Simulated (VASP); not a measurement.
# Moissanite 6O SiC: the relaxed cell at several levels, part 3 of 4

How close do the usual functionals, with and without dispersion, come to the cell of Moissanite 6O SiC? LASPH is on for some levels and off for others; the table marks which. The start is a cell from a database of measured crystal structures.

VASP 6.6.1, plane waves and PAW; the level of theory is named at each step.

So far. Step 3 (Relaxation with PBE): It ends at 10.49 Å³/atom, +1.4 % from the start, with 0.01 GPa left. Step 4 (Relaxation with r2SCAN): It ends at 10.32 Å³/atom, -0.3 % from the start, with 0.02 GPa left.

## (5) Relaxation with PBE + D3(BJ)

This step: PBE with D3(BJ); plane waves and PAW (Si, C) (VASP 6.6.1).

A dispersion term adds the long-range attraction that semilocal functionals lack. D3 with Becke-Johnson damping keeps a finite attraction at short range.

File INCAR:

```
SYSTEM = SiC
PREC = Accurate
ENCUT = 560
EDIFF = 1E-06
NELM = 100
ISMEAR = -1
SIGMA = 0.05
LREAL = .FALSE.
ALGO = Normal
GGA = PE
IVDW = 12
NBANDS = 36
LORBIT = 11
LWAVE = .FALSE.
LCHARG = .FALSE.
KPAR = 8
IBRION = 2
NSW = 60
ISIF = 3
EDIFFG = -0.01
```

File POSCAR:

```
SiC
1.0
    1.5389000000     -2.6675000000      0.0000000000
    1.5389000000      2.6675000000      0.0000000000
    0.0000000000      0.0000000000     15.1219000000
Si C
6 6
Direct
    0.1673000000      0.8327000000      0.8580000000
    0.8327000000      0.1673000000      0.3580000000
    0.5007000000      0.4993000000      0.5241000000
    0.4993000000      0.5007000000      0.0241000000
    0.8357000000      0.1643000000      0.6912400000
    0.1643000000      0.8357000000      0.1912400000
    0.4960000000      0.5040000000      0.6503000000
    0.5040000000      0.4960000000      0.1503000000
    0.1600000000      0.8400000000      0.9817000000
    0.8400000000      0.1600000000      0.4817000000
    0.8290000000      0.1710000000      0.8168000000
    0.1710000000      0.8290000000      0.3168000000
```

File KPOINTS:

```
Automatic mesh
0
Gamma
8 8 2
0 0 0
```

The projector-augmented-wave data sets are Si and C (PBE family, release 64).

Started as:

```bash
mpirun -np 8 vasp_std
```

Numbers of over 12 decimals in the logs are rounded to 6 here.

The log of the run:

```text
[... set-up lines as in an earlier step ...]
 entering main loop
       N       E                     dE             d eps       ncg     rms          rms(c)
[... 14 cycles as in an earlier step ...]
   1 F= -.93897692E+02 E0= -.93897692E+02  d E =-.938977E+02
[... from here on, the cycles between the ionic steps are left out ...]
   2 F= -.93900044E+02 E0= -.93900044E+02  d E =-.235140E-02
   3 F= -.93964182E+02 E0= -.93964182E+02  d E =-.664898E-01
   4 F= -.93968687E+02 E0= -.93968687E+02  d E =-.450472E-02
   5 F= -.93968689E+02 E0= -.93968689E+02  d E =-.450716E-02
   6 F= -.93969019E+02 E0= -.93969019E+02  d E =-.330030E-03
   7 F= -.93969057E+02 E0= -.93969057E+02  d E =-.367562E-03
   8 F= -.93969325E+02 E0= -.93969325E+02  d E =-.268089E-03
   9 F= -.93969599E+02 E0= -.93969599E+02  d E =-.542456E-03
  10 F= -.93969768E+02 E0= -.93969768E+02  d E =-.168726E-03
  11 F= -.93969836E+02 E0= -.93969836E+02  d E =-.236865E-03
  12 F= -.93969806E+02 E0= -.93969806E+02  d E =-.206732E-03
  13 F= -.93969851E+02 E0= -.93969851E+02  d E =-.251548E-03
  14 F= -.93969919E+02 E0= -.93969919E+02  d E =-.681705E-04
  15 F= -.93969964E+02 E0= -.93969964E+02  d E =-.113350E-03
  16 F= -.93970023E+02 E0= -.93970023E+02  d E =-.588613E-04
  17 F= -.93970065E+02 E0= -.93970065E+02  d E =-.100550E-03
  18 F= -.93970106E+02 E0= -.93970106E+02  d E =-.413055E-04
  19 F= -.93970177E+02 E0= -.93970177E+02  d E =-.112487E-03
[...]
reached required accuracy - stopping structural energy minimisation
```

Wall time 3.7 min (8 MPI ranks of Intel Xeon Platinum 8375C at 2.90GHz (Ice Lake), shared host); peak memory 3.2 GiB.

OUTCAR, selected parts (step 5):

```text
 Edisp (eV)   -3.63788

 Edisp (eV)   -3.63810

  Total       0.03674    -0.00612     0.01463     0.00000     0.00000     0.00000
  in kB       0.47762    -0.07958     0.19016     0.00000     0.00000     0.00000
  external pressure =        0.20 kB  Pullay stress =        0.00 kB

 POSITION                                       TOTAL-FORCE (eV/Angst)
 -----------------------------------------------------------------------------------
      1.53613      1.77538     12.92975         0.000000     -0.006109     -0.000423
      1.53613     -1.77538      5.39234         0.000000      0.006109     -0.000423
      1.53613     -0.00055      7.90654         0.000000     -0.005042      0.000690
      1.53613      0.00055      0.36913         0.000000      0.005042      0.000690
      1.53613     -1.77402     10.41995         0.000000      0.001640     -0.002288
      1.53613      1.77402      2.88254         0.000000     -0.001640     -0.002288
      1.53613     -0.00014      9.79604         0.000000     -0.000797      0.002125
      1.53613      0.00014      2.25863         0.000000      0.000797      0.002125
      1.53613      1.77487     14.81390         0.000000     -0.004192      0.001106
      1.53613     -1.77487      7.27649         0.000000      0.004192      0.001106
      1.53613     -1.77295     12.30429         0.000000      0.002678     -0.001210
      1.53613      1.77295      4.76687         0.000000     -0.002678     -0.001210
 -----------------------------------------------------------------------------------
    total drift:                                0.000000     -0.000000     -0.000253

  FREE ENERGIE OF THE ION-ELECTRON SYSTEM (eV)
  ---------------------------------------------------
  free  energy   TOTEN  =       -93.9701771741 eV

  energy  without entropy=      -93.9701771739  energy(sigma->0) =      -93.97017717

[... 2 parts as in an earlier step ...]

[... 2 further parts left out ...]
[key lines of the parts left out:]
E-fermi :   9.2536
```

Step by step:

```csv
step,energy less that of the first step (eV),largest force (eV/Å),pressure (GPa),volume (Å³)
1,0.0000,0.7266,-1.42,124.15
2,-0.0024,0.7883,1.55,122.51
3,-0.0665,0.1545,-0.09,123.31
4,-0.0710,0.0574,0.17,123.16
5,-0.0710,0.0564,0.16,123.16
6,-0.0713,0.0362,-0.11,123.31
7,-0.0714,0.0311,-0.04,123.28
8,-0.0716,0.0315,-0.05,123.28
9,-0.0719,0.0419,-0.06,123.29
10,-0.0721,0.0249,-0.02,123.26
11,-0.0721,0.0201,0.02,123.24
12,-0.0721,0.0442,0.09,123.20
13,-0.0722,0.0280,0.04,123.23
14,-0.0722,0.0232,0.02,123.24
15,-0.0723,0.0215,-0.02,123.26
16,-0.0723,0.0151,-0.01,123.26
17,-0.0724,0.0268,0.00,123.25
18,-0.0724,0.0212,0.01,123.25
19,-0.0725,0.0061,0.02,123.24
```

```csv
cell as run,before,after,change
a (Å),3.080,3.073,-0.2 %
b (Å),3.080,3.073,-0.2 %
c (Å),15.122,15.075,-0.3 %
γ (°),120.04,120.01,-0.0 %
volume (Å³/atom),10.35,10.27,-0.7 %
```

The atoms that moved most (Å, as changes of fractional coordinates times the final cell):

```csv
atom,dx,dy,dz,length
C10,0.000,0.035,0.015,0.038
C9,0.000,-0.035,0.015,0.038
C12,0.000,0.022,-0.009,0.024
C11,0.000,-0.022,-0.009,0.024
C8,0.000,0.021,-0.007,0.023
C7,0.000,-0.021,-0.007,0.023
Si6,0.000,-0.013,0.000,0.013
Si5,0.000,0.013,0.000,0.013
```

Final coordinates:

```cif
data_structure
_symmetry_space_group_name_H-M 'P 1'
_symmetry_Int_Tables_number 1
_cell_length_a 3.0726
_cell_length_b 3.0726
_cell_length_c 15.0748
_cell_angle_alpha 90.000
_cell_angle_beta 90.000
_cell_angle_gamma 120.007
_cell_volume 123.24
loop_
_atom_site_label
_atom_site_type_symbol
_atom_site_fract_x
_atom_site_fract_y
_atom_site_fract_z
_atom_site_occupancy
Si1 Si 0.16641 0.83359 0.85770 1
Si2 Si 0.83359 0.16641 0.35770 1
Si3 Si 0.50010 0.49990 0.52449 1
Si4 Si 0.49990 0.50010 0.02449 1
Si5 Si 0.83333 0.16667 0.69122 1
Si6 Si 0.16667 0.83333 0.19122 1
C7 C 0.50003 0.49997 0.64983 1
C8 C 0.49997 0.50003 0.14983 1
C9 C 0.16651 0.83349 0.98269 1
C10 C 0.83349 0.16651 0.48269 1
C11 C 0.83313 0.16687 0.81621 1
C12 C 0.16687 0.83313 0.31621 1
```

It ends at 10.27 Å³/atom, -0.7 % from the start, with 0.02 GPa left.

## (6) Relaxation with r2SCAN + rVV10

This step: r2SCAN with rVV10; plane waves and PAW (Si, C) (VASP 6.6.1).

LUSE_VDW switches on a nonlocal correlation term for dispersion.

Edit INCAR of step 5 so:

```diff
@@ -9,4 +9,8 @@
 ALGO = Normal
-GGA = PE
-IVDW = 12
+METAGGA = R2SCAN
+LUSE_VDW = .TRUE.
+IVDW_NL = 2
+BPARAM = 11.95
+CPARAM = 0.0093
+LASPH = .TRUE.
 NBANDS = 36
```

POSCAR is that of step 5.

KPOINTS is that of step 5.

Started as:

```bash
mpirun -np 8 vasp_std
```

The log of the run:

```text
[banner, memory and clock lines left out]
running    8 mpi-ranks, on    1 nodes
[...]
[... a notice as in an earlier step ...]

|                                                                             |
|               ----> ADVICE to this user running VASP <----                  |
|                                                                             |
|     You have switched on vdW-DFT.                                           |
|     This routine was written and supplied by Jiri Klimes. We recommend      |
|     that you carefully read and cite the following publications:            |
|       J. Klimes, D.R. Bowler, A. Michelides                                 |
|          J. Phys.: Cond Matt. 22 022201 (2010)                              |
|       J. Klimes, D.R. Bowler, A. Michelides                                 |
|          Phys. Rev. B. 83, 195131 (2011)                                    |
|     and references therein.                                                 |
[...]
Total rVV10 correction in eV:      0.6310801    56.4869216
   1 F= -.11526266E+03 E0= -.11526266E+03  d E =-.115263E+03
[... from here on, the cycles between the ionic steps are left out ...]
   2 F= -.11526337E+03 E0= -.11526337E+03  d E =-.705765E-03
   3 F= -.11532820E+03 E0= -.11532820E+03  d E =-.655392E-01
   4 F= -.11533249E+03 E0= -.11533249E+03  d E =-.428613E-02
   5 F= -.11533253E+03 E0= -.11533253E+03  d E =-.432636E-02
   6 F= -.11533290E+03 E0= -.11533290E+03  d E =-.376119E-03
   7 F= -.11533293E+03 E0= -.11533293E+03  d E =-.403758E-03
   8 F= -.11533325E+03 E0= -.11533325E+03  d E =-.318535E-03
   9 F= -.11533352E+03 E0= -.11533352E+03  d E =-.593191E-03
  10 F= -.11533374E+03 E0= -.11533374E+03  d E =-.218951E-03
  11 F= -.11533378E+03 E0= -.11533378E+03  d E =-.252208E-03
  12 F= -.11533388E+03 E0= -.11533388E+03  d E =-.105907E-03
  13 F= -.11533390E+03 E0= -.11533390E+03  d E =-.121347E-03
  14 F= -.11533390E+03 E0= -.11533390E+03  d E =-.123284E-03
  15 F= -.11533398E+03 E0= -.11533398E+03  d E =-.823181E-04
  16 F= -.11533404E+03 E0= -.11533404E+03  d E =-.136613E-03
  17 F= -.11533408E+03 E0= -.11533408E+03  d E =-.444087E-04
  18 F= -.11533412E+03 E0= -.11533412E+03  d E =-.828295E-04
[...]
reached required accuracy - stopping structural energy minimisation
```

The job ended after 30 min (8 MPI ranks; peak memory 5 GiB).

From OUTCAR (step 6):

```text
  Total        0.0282555      0.0055355      0.0136355      0.0000000      0.0000000      0.0000000
  in kB        0.3665354      0.0718075      0.1768830      0.0000000      0.0000000      0.0000000
  external PRESSURE =       0.2050753 kB  Pullay stress =       0.0000000 kB

 POSITION                                       TOTAL-FORCE (eV/Angst)
 -----------------------------------------------------------------------------------
      1.53721      1.77539     12.94076         0.000000     -0.003416     -0.002083
      1.53721     -1.77539      5.39696         0.000000      0.003416     -0.002083
      1.53721      0.00003      7.91318         0.000000     -0.004801     -0.000252
      1.53721     -0.00003      0.36938         0.000000      0.004801     -0.000252
      1.53721     -1.77513     10.42898         0.000000      0.003042     -0.000373
      1.53721      1.77513      2.88518         0.000000     -0.003042     -0.000373
      1.53721      0.00009      9.80450         0.000000     -0.003064      0.000967
      1.53721     -0.00009      2.26071         0.000000      0.003064      0.000967
      1.53721      1.77532     14.82608         0.000000     -0.004205      0.002257
      1.53721     -1.77532      7.28228         0.000000      0.004205      0.002257
      1.53721     -1.77499     12.31470         0.000000      0.003163     -0.000518
      1.53721      1.77499      4.77091         0.000000     -0.003163     -0.000518
 -----------------------------------------------------------------------------------
    total drift:                                0.000000     -0.000000     -0.000313

  FREE ENERGIE OF THE ION-ELECTRON SYSTEM (eV)
  ---------------------------------------------------
  free  energy   TOTEN  =      -115.3341180751 eV

  energy  without entropy=     -115.3341180751  energy(sigma->0) =     -115.33411808

[... 2 parts as in an earlier step ...]

[... 2 further parts left out ...]
[key lines of the parts left out:]
E-fermi :   9.1845
```

It ends at 10.29 Å³/atom, -0.5 % from the start, with 0.02 GPa left.

## (7) Relaxation with rev-vdW-DF2

This step: rev-vdW-DF2; plane waves and PAW (Si, C) (VASP 6.6.1).

rev-vdW-DF2 revises the exchange of vdW-DF2 for solids.

Edit INCAR of step 6 so:

```diff
@@ -9,7 +9,8 @@
 ALGO = Normal
-METAGGA = R2SCAN
+GGA = MK
+AGGAC = 0
 LUSE_VDW = .TRUE.
-IVDW_NL = 2
-BPARAM = 11.95
-CPARAM = 0.0093
+PARAM1 = 0.1234
+PARAM2 = 0.711357
+ZAB_VDW = -1.8867
 LASPH = .TRUE.
```

POSCAR is that of step 6.

KPOINTS is that of step 6.

Started as:

```bash
mpirun -np 8 vasp_std
```

The log of the run:

```text
[banner, memory and clock lines left out]
running    8 mpi-ranks, on    1 nodes
[...]
[... a notice as in an earlier step ...]

 [... a notice as in an earlier step ...]

 [... a notice as in an earlier step ...]

 LDA part: xc-table for (Slater+PW92), standard interpolation
 POSCAR, INCAR and KPOINTS ok, starting setup
[...]
entering main loop
       N       E                     dE             d eps       ncg     rms          rms(c)
DAV:   1     0.140933595805E+03    0.14093E+03   -0.22843E+04  3024   0.128E+03
DAV:   2    -0.785203624924E+02   -0.21945E+03   -0.20614E+03  3944   0.215E+02
DAV:   3    -0.906301653034E+02   -0.12110E+02   -0.12022E+02  3952   0.477E+01
DAV:   4    -0.908167543976E+02   -0.18659E+00   -0.18615E+00  3872   0.678E+00
[...]
DAV:  11    -0.793332986552E+02   -0.10226E-03   -0.18574E-04  3564   0.812E-02    0.364E-02
DAV:  12    -0.793332968969E+02    0.17583E-05   -0.97942E-06  3932   0.143E-02    0.156E-02
DAV:  13    -0.793332975719E+02   -0.67500E-06   -0.41871E-06  3492   0.789E-03
   1 F= -.79333298E+02 E0= -.79333298E+02  d E =-.793333E+02
[... from here on, the cycles between the ionic steps are left out ...]
   2 F= -.79336192E+02 E0= -.79336192E+02  d E =-.289454E-02
   3 F= -.79402449E+02 E0= -.79402449E+02  d E =-.691511E-01
   4 F= -.79406796E+02 E0= -.79406796E+02  d E =-.434687E-02
   5 F= -.79406796E+02 E0= -.79406796E+02  d E =-.434690E-02
   6 F= -.79407129E+02 E0= -.79407129E+02  d E =-.333594E-03
   7 F= -.79407150E+02 E0= -.79407150E+02  d E =-.354395E-03
   8 F= -.79407436E+02 E0= -.79407436E+02  d E =-.286429E-03
   9 F= -.79407722E+02 E0= -.79407722E+02  d E =-.571903E-03
  10 F= -.79407926E+02 E0= -.79407926E+02  d E =-.203694E-03
  11 F= -.79407958E+02 E0= -.79407958E+02  d E =-.235729E-03
  12 F= -.79408049E+02 E0= -.79408049E+02  d E =-.917227E-04
  13 F= -.79408066E+02 E0= -.79408066E+02  d E =-.108709E-03
  14 F= -.79408140E+02 E0= -.79408140E+02  d E =-.740153E-04
  15 F= -.79408176E+02 E0= -.79408176E+02  d E =-.109425E-03
  16 F= -.79408233E+02 E0= -.79408233E+02  d E =-.570634E-04
  17 F= -.79408281E+02 E0= -.79408281E+02  d E =-.105392E-03
[...]
reached required accuracy - stopping structural energy minimisation
```

Run time: 26 min. Hardware: 8 MPI ranks; peak memory 5.8 GiB; 3.3 h of CPU time.

Parts of OUTCAR (step 7):

```text
  Total        0.0239395      0.0126718      0.0129206      0.0000000      0.0000000      0.0000000
  in kB        0.3060847      0.1620189      0.1652003      0.0000000      0.0000000      0.0000000
  external PRESSURE =       0.2111013 kB  Pullay stress =       0.0000000 kB

 POSITION                                       TOTAL-FORCE (eV/Angst)
 -----------------------------------------------------------------------------------
      1.54459      1.78385     13.00457         0.000000      0.003920      0.001680
      1.54459     -1.78385      5.42357         0.000000     -0.003920      0.001680
      1.54459     -0.00046      7.95194         0.000000      0.002749      0.002084
      1.54459      0.00046      0.37094         0.000000     -0.002749      0.002084
      1.54459     -1.78348     10.48089         0.000000      0.001799     -0.003074
      1.54459      1.78348      2.89989         0.000000     -0.001799     -0.003074
      1.54459      0.00014      9.85281         0.000000     -0.002816      0.001845
      1.54459     -0.00014      2.27180         0.000000      0.002816      0.001845
      1.54459      1.78398     14.89897         0.000000      0.001901     -0.000055
      1.54459     -1.78398      7.31797         0.000000     -0.001901     -0.000055
      1.54459     -1.78308     12.37552         0.000000     -0.003617     -0.002481
      1.54459      1.78308      4.79452         0.000000      0.003617     -0.002481
 -----------------------------------------------------------------------------------
    total drift:                                0.000000     -0.000000     -0.000499

  FREE ENERGIE OF THE ION-ELECTRON SYSTEM (eV)
  ---------------------------------------------------
  free  energy   TOTEN  =       -79.4082811041 eV

  energy  without entropy=      -79.4082811039  energy(sigma->0) =      -79.40828110

[... 2 parts as in an earlier step ...]

[... 2 further parts left out ...]
[key lines of the parts left out:]
E-fermi :   8.9937
```

It ends at 10.44 Å³/atom, +0.9 % from the start, with 0.02 GPa left.

## (8) Relaxation with PBE + TS

This step: PBE with TS; plane waves and PAW (Si, C) (VASP 6.6.1).

The Tkatchenko-Scheffler scheme scales free-atom polarisabilities by Hirshfeld volumes.

Edit INCAR of step 7 so:

```diff
@@ -9,9 +9,4 @@
 ALGO = Normal
-GGA = MK
-AGGAC = 0
-LUSE_VDW = .TRUE.
-PARAM1 = 0.1234
-PARAM2 = 0.711357
-ZAB_VDW = -1.8867
-LASPH = .TRUE.
+GGA = PE
+IVDW = 20
 NBANDS = 36
```

POSCAR is that of step 7.

KPOINTS is that of step 7.

Started as:

```bash
mpirun -np 8 vasp_std
```

The log of the run:

```text
[... set-up lines as in an earlier step ...]
 entering main loop
       N       E                     dE             d eps       ncg     rms          rms(c)
[... 14 cycles as in an earlier step ...]
 augmentation electrons   48.017210
 total        electrons   48.017210
 augmentation electrons   76.127693
 total        electrons   76.127693
 augmentation electrons -0.712625
 soft         electrons   48.729835
 total        electrons   48.017210
 translations:           3           3           0
   1 F= -.93352365E+02 E0= -.93352365E+02  d E =-.933524E+02
[... from here on, the cycles between the ionic steps are left out ...]
   2 F= -.93358946E+02 E0= -.93358946E+02  d E =-.658176E-02
   3 F= -.93415983E+02 E0= -.93415983E+02  d E =-.636181E-01
   4 F= -.93420984E+02 E0= -.93420984E+02  d E =-.500117E-02
   5 F= -.93420984E+02 E0= -.93420984E+02  d E =-.500108E-02
   6 F= -.93421367E+02 E0= -.93421367E+02  d E =-.383227E-03
   7 F= -.93421384E+02 E0= -.93421384E+02  d E =-.400264E-03
   8 F= -.93421676E+02 E0= -.93421676E+02  d E =-.291551E-03
   9 F= -.93421917E+02 E0= -.93421917E+02  d E =-.532825E-03
  10 F= -.93422112E+02 E0= -.93422112E+02  d E =-.195642E-03
  11 F= -.93422145E+02 E0= -.93422145E+02  d E =-.227782E-03
  12 F= -.93422255E+02 E0= -.93422255E+02  d E =-.110421E-03
  13 F= -.93422270E+02 E0= -.93422270E+02  d E =-.125106E-03
  14 F= -.93422287E+02 E0= -.93422287E+02  d E =-.142256E-03
  15 F= -.93422355E+02 E0= -.93422355E+02  d E =-.680930E-04
  16 F= -.93422382E+02 E0= -.93422382E+02  d E =-.947398E-04
  17 F= -.93422432E+02 E0= -.93422432E+02  d E =-.505012E-04
  18 F= -.93422485E+02 E0= -.93422485E+02  d E =-.102932E-03
[...]
reached required accuracy - stopping structural energy minimisation
```

Elapsed: 5.9 min, on 8 MPI ranks; peak memory 3.1 GiB.

Parts of OUTCAR (step 8):

```text
  Edisp (eV):   -3.07088

  Total       0.05519     0.02276     0.03749     0.00000     0.00000     0.00000
  in kB       0.71292     0.29403     0.48426     0.00000     0.00000     0.00000
  external pressure =        0.50 kB  Pullay stress =        0.00 kB

 POSITION                                       TOTAL-FORCE (eV/Angst)
 -----------------------------------------------------------------------------------
      1.53996      1.77908     12.94940         0.000000      0.000958     -0.003100
      1.53996     -1.77908      5.40064         0.000000     -0.000958     -0.003100
      1.53996     -0.00045      7.91878         0.000000     -0.000630     -0.002321
      1.53996      0.00045      0.37002         0.000000      0.000630     -0.002321
      1.53996     -1.77837     10.43282         0.000000      0.003461     -0.003104
      1.53996      1.77837      2.88406         0.000000     -0.003461     -0.003104
      1.53996      0.00001      9.81047         0.000000     -0.002741      0.004021
      1.53996     -0.00001      2.26171         0.000000      0.002741      0.004021
      1.53996      1.77887     14.83922         0.000000     -0.001350      0.002936
      1.53996     -1.77887      7.29047         0.000000      0.001350      0.002936
      1.53996     -1.77751     12.32238         0.000000     -0.003901      0.001569
      1.53996      1.77751      4.77362         0.000000      0.003901      0.001569
 -----------------------------------------------------------------------------------
    total drift:                                0.000000      0.000000     -0.000018

  FREE ENERGIE OF THE ION-ELECTRON SYSTEM (eV)
  ---------------------------------------------------
  free  energy   TOTEN  =       -93.4224845406 eV

  energy  without entropy=      -93.4224845403  energy(sigma->0) =      -93.42248454

[... 2 parts as in an earlier step ...]

[... 2 further parts left out ...]
[key lines of the parts left out:]
E-fermi :   9.1634
```

It ends at 10.34 Å³/atom, -0.1 % from the start, with 0.05 GPa left.

[end of part 3 of 4]

[Lines on the potential files, build, host, timing and source positions are cut from VASP's logs without a mark.]

[Logs are printed without paths, hosts, clocks, repeated set-up lines and the standing remarks that a program may print on its own settings, such as how far it seeks lower states.]

[Hosts, paths, dates, database ids (printed as entryN), source tags and the programs' standing remarks are cut or masked in the printed files.]

[A measured line is paired with the nearest computed mode of its activity, which favours agreement.]

[In band tables of VASP the shares of atoms and orbitals are scaled to a sum of 1 inside the atoms' spheres.]
